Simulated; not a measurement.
SiS₂ (3R-MoS2 type), relaxed with r2SCAN+rVV10, was run in a PAW code under altered settings. All numbers are computed, without spin polarisation but where a row says otherwise.

```yaml
crystal:
  lattice:
    - [1.61326, 0.93142, 6.00994]
    - [-1.61326, 0.93142, 6.00994]
    - [0.00000, -1.86284, 6.00994]
  atoms:
    - { symbol: Si, position: [0.00000, 0.00000, 0.00000] }
    - { symbol: S, position: [0.41364, 0.41364, 0.41364] }
    - { symbol: S, position: [0.25303, 0.25303, 0.25303] }
```

The base run's other keys:
```yaml
kpoints:
  mp_grid: { grid: [6, 6, 6] }
hamiltonian:
  xc: r2scan
scf:
  occupations: { method: fermi_dirac, width: 0.02 }
  n_extra_bands: 4
```

It takes 7 iterations with 1383 plane waves at 500 eV and 32 k points, and leaves a mean stress of +0.90 GPa. The gap over this mesh is 0.355 eV. It ran on 4 threads of Arm Neoverse N1, with other jobs on the host.

Outcomes, with energy and stress as changes against the base:
```
                                 setting            outcome  ΔF (meV/atom)  Δ mean stress (GPa)  gap on the mesh (eV)  iterations  wall time
            scf.occupations: tetrahedron  converged, warned            0.0                    –                 0.355           7      3.1 s
             scf.occupations: cold 0.001          converged            0.0                 0.00                 0.355           7      3.2 s
    scf.convergence.dr2_threshold: 1e-12          converged            0.0                 0.00                 0.355          11        4 s
scf.occupations: methfessel_paxton 0.001          converged            0.0                 0.00                 0.355           7      3.2 s
                           accuracy: low          converged            0.0                 0.00                 0.355           7      2.8 s
           scf.occupations: gaussian 0.2          converged           -0.3                +0.01                 0.357           7      3.2 s
                      basis.ecutwfc: 750          converged           -0.7                 0.00                 0.355           7      5.4 s
           scf.occupations: gaussian 0.5          converged           -5.0                +0.08                     –           7      3.2 s
                      basis.ecutwfc: 500          converged            0.0                 0.00                 0.355           7      3.2 s
         kpoints.mp_grid.grid: [2, 2, 2]          converged          +1037               +11.19                 0.381           8      1.5 s
magnetization.initial_magnetization: 0.5  converged, warned            0.0                 0.00                     –          16       12 s
                      basis.ecutwfc: 300  converged, warned          +16.2                +0.12                 0.358           7      1.8 s
                   scf.n_extra_bands: 24          converged            0.0                 0.00                 0.355           7        5 s
```
A dash marks a value that wasn't obtained or can't be compared. Stress is positive in compression. The base took 3.2 s.

- scf.occupations: tetrahedron. Energy, stress and gap stay within 1 meV an atom, 0.1 GPa and 0.005 eV of the base. Warned: band table not solved further, tetrahedron derivatives may miss energy slope.
- scf.occupations: gaussian 0.2. The free energy moves by -0.3 meV an atom, the mean stress by +0.01 GPa and the gap on the mesh by +0.002 eV (to 0.357). The term −TS is -1.2 meV an atom. The width begins to be felt.
- scf.occupations: gaussian 0.5. The free energy moves by -5.0 meV an atom, the mean stress by +0.08 GPa (single components by up to 0.6) and the gap on the mesh by +0.010 eV (to 0.365). The term −TS is -13.2 meV an atom. A width of 0.5 eV moves electrons across a gap of 0.35 eV: this is no longer the ground state.
- kpoints.mp_grid.grid: [2, 2, 2]. The free energy moves by +1037 meV an atom, the mean stress by +11.19 GPa and the gap on the mesh by +0.026 eV (to 0.381). The mesh is too coarse.
- magnetization.initial_magnetization: 0.5. The moment ends at 0.00 μB a cell (absolute 0.00). Energy and stress stay within 1 meV an atom and 0.1 GPa of the base. The start decays to the non-magnetic state. Warned: moment headroom below auto, seeded moment not kept, stability check not made.
- basis.ecutwfc: 300. 635 plane waves in place of 1383. The free energy moves by +16.2 meV an atom, the mean stress by +0.12 GPa and the gap on the mesh by +0.003 eV (to 0.358). The basis is too small: these are errors of the cutoff. Warned: cutoff below recommended.

Within 1 meV an atom, 0.1 GPa and 0.005 eV of the base stay: scf.occupations: tetrahedron; scf.occupations: cold 0.001; scf.convergence.dr2_threshold: 1e-12; scf.occupations: methfessel_paxton 0.001; accuracy: low; basis.ecutwfc: 750; basis.ecutwfc: 500; magnetization.initial_magnetization: 0.5; scf.n_extra_bands: 24.
